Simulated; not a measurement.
## Ge₂I: from a trial structure to a relaxed crystal

Computed with DFT PBE, scalar-relativistic, plane waves, PAW. Cutoff 420 eV, Γ-centred k mesh, Gaussian smearing, no spin polarisation in the final step.

The start puts Ge₂I on the Fe2P structure type (P-62m, No. 189), with I in place of P, Ge in place of Fe, at a guessed volume.

```yaml
crystal:
  lattice:
    - [7.36334, 0.00000, 0.00000]
    - [-3.68167, 6.37684, 0.00000]
    - [0.00000, 0.00000, 4.30624]
  atoms:
    - { symbol: Ge, position: [0.25600, 0.00000, 0.00000] }
    - { symbol: Ge, position: [0.74399, 0.74399, 0.00000] }
    - { symbol: Ge, position: [0.00000, 0.25600, 0.00000] }
    - { symbol: Ge, position: [0.58901, 0.00000, 0.50000] }
    - { symbol: Ge, position: [0.41099, 0.41099, 0.50000] }
    - { symbol: Ge, position: [0.00000, 0.58901, 0.50000] }
    - { symbol: I, position: [0.33333, 0.66667, 0.00000] }
    - { symbol: I, position: [0.66667, 0.33333, 0.00000] }
    - { symbol: I, position: [0.00000, 0.00000, 0.50000] }
```

Cell and atoms relax at zero pressure; the relaxation can't lower the symmetry of the start. After a coarse first stage the cell is made exact in the group found at 0.06 Å.

Energies over the elements count from the elements' standard structures at the same level, with no empirical corrections.

Q: Which crystal results?

A: It keeps P-62m (No. 189), but not the shape of the type it started on. Conventional cell: a = 9.223 Å, c = 4.112 Å. Around Ge on Wyckoff site f (3 atoms of the primitive cell) lie 2 Ge at 2.55 Å; around Ge on Wyckoff site g (3 atoms of the primitive cell) lie 2 Ge at 2.55 Å; I on Wyckoff site c (2 atoms of the primitive cell) has 9 Ge at 3.23–3.38 Å and 2 I at 4.11 Å; I on Wyckoff site b (1 atom of the primitive cell) is coordinated by 6 Ge at 3.45 Å.

```xyz
9
Lattice="9.2232 0.0000 0.0000 -4.6116 7.9875 0.0000 0.0000 0.0000 4.1116" Properties=species:S:1:pos:R:3 pbc="T T T"
Ge    2.7763    0.0000    0.0000
Ge    3.2234    5.5831    0.0000
Ge   -1.3882    2.4044    0.0000
Ge    4.2768    0.0000    2.0558
Ge    2.4732    4.2837    2.0558
Ge   -2.1384    3.7038    2.0558
I     0.0000    5.3250    0.0000
I     4.6116    2.6625    0.0000
I     0.0000    0.0000    2.0558
```

Q: What are its volume, energy, density and gap?

A: The volume per atom is 33.66 Å³. The density is 4.48 g/cm³. The energy over the elements is 0.50 eV/atom. The gap on the 6×6×10 mesh is 0 eV (a metal).

The final run used a 6×6×10 mesh on its 9-atom cell and 0.10 eV smearing. The k mesh leaves about 4 meV/atom of noise in metals. Spin–orbit coupling is left out. A structure relaxed within its symmetry needn't be a true minimum.

Cost: 3 runs of about 20 core-minutes in all, on Arm Neoverse V1 (shared hosts).